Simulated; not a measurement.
## Pressure against volume in TiRuN2

The cell was found from a structure generator's guess, not taken from experiment.

The calculation used DFT PBE, scalar-relativistic, plane waves, PAW. Plane waves to 420 eV, a 12×12×8 mesh through Γ for the 4-atom cell and 0.10 eV Gaussian smearing; no spin polarisation.

```yaml
crystal:
  lattice:
    - [3.08984, 0.00000, 0.00000]
    - [-1.54492, 2.67588, 0.00000]
    - [0.00000, 0.00000, 5.22172]
  atoms:
    - { symbol: Ti, position: [0.00000, 0.00000, 0.96133] }
    - { symbol: Ru, position: [0.33333, 0.66667, 0.40118] }
    - { symbol: N, position: [0.33333, 0.66667, 0.78725] }
    - { symbol: N, position: [0.66667, 0.33333, 0.22225] }
```

The cell was set to several volumes, with shape and atoms relaxed at each where symmetry leaves them free. Pressure is positive in compression, and energies count from the lowest row. No row has a gap on its mesh.

| row | V (Å³/atom) | P (GPa) | ΔE (meV/atom) |
| --- | --- | --- | --- |
| 1 | 9.498 | 41.10 | 148.0 |
| 2 | 9.822 | ? | ? |
| 3 | 10.146 | 17.25 | 33.0 |
| 4 | 10.470 | 7.93 | 7.7 |
| 5 | 10.793 | 0.01 | 0.0 |
| 6 | 11.117 | -6.62 | 6.8 |
| 7 | 11.441 | -12.22 | 26.0 |
| 8 | 11.873 | -18.42 | 67.7 |

Question: Find B = −V·ΔP/ΔV from rows 4 and 6 and from rows 1 and 3, and from the two its slope B′ and its value B0 at zero pressure.

Answer: Rows 4 and 6 give −(10.470 + 11.117)/2 × (-6.62 − (7.93))/(11.117 − 10.470) = 242.7 GPa at a mean pressure of 0.65 GPa. Rows 1 and 3 give −(9.498 + 10.146)/2 × (17.25 − (41.10))/(10.146 − 9.498) = 361.5 GPa at a mean pressure of 29.18 GPa. So B′ = (361.5 − 242.7)/(29.18 − (0.65)) = 4.16 and B0 = 242.7 − 4.16 × (0.65) = 240.0 GPa. A third-order Birch–Murnaghan fit to all the energies gives B0 = 240.4 GPa and B′ = 4.5.

Question: Estimate the pressure and energy of row 2.

Answer: From row 5, V0 = 10.793 × (1 + (0.01)/240.0) = 10.793 Å³/atom. Murnaghan's form P = (B0/B′)·[(V0/V)^B′ − 1] gives (240.0/4.16) × [(10.793/9.822)^4.16 − 1] = 27.70 GPa; the computed pressure is 28.14 GPa, so the estimate is off by -0.44 GPa. The work of compression from row 3, with the mean of the two pressures, gives ΔE = 33.0 + (27.70 + 17.25)/2 × (10.146 − 9.822)/160.2 × 1000 = 78.5 meV/atom (1 eV/Å³ = 160.2 GPa); the computed value is 78.5 meV/atom.

All volumes keep the k mesh of the relaxed cell. A later test with randomly moved atoms came back to the same energy, though modes that don't fit the test's cell weren't probed.

Wall time of the runs with 4 atoms in the input, where recorded: PBE fixed-volume relaxation (7 runs), 61 to 97 s each; PBE cell relaxation (2 runs), 46 s to 1.8 min each. They ran on one thread of Intel Xeon at 2.7 GHz. Launch command: `dft run input.yaml --threads 1 --pin off --max-ram 2560MiB --backend cpu --events-out ev --progress --plain --runs-dir out`. This isn't a like-for-like benchmark. The hosts were shared, so the times are rough. The program was a development build.
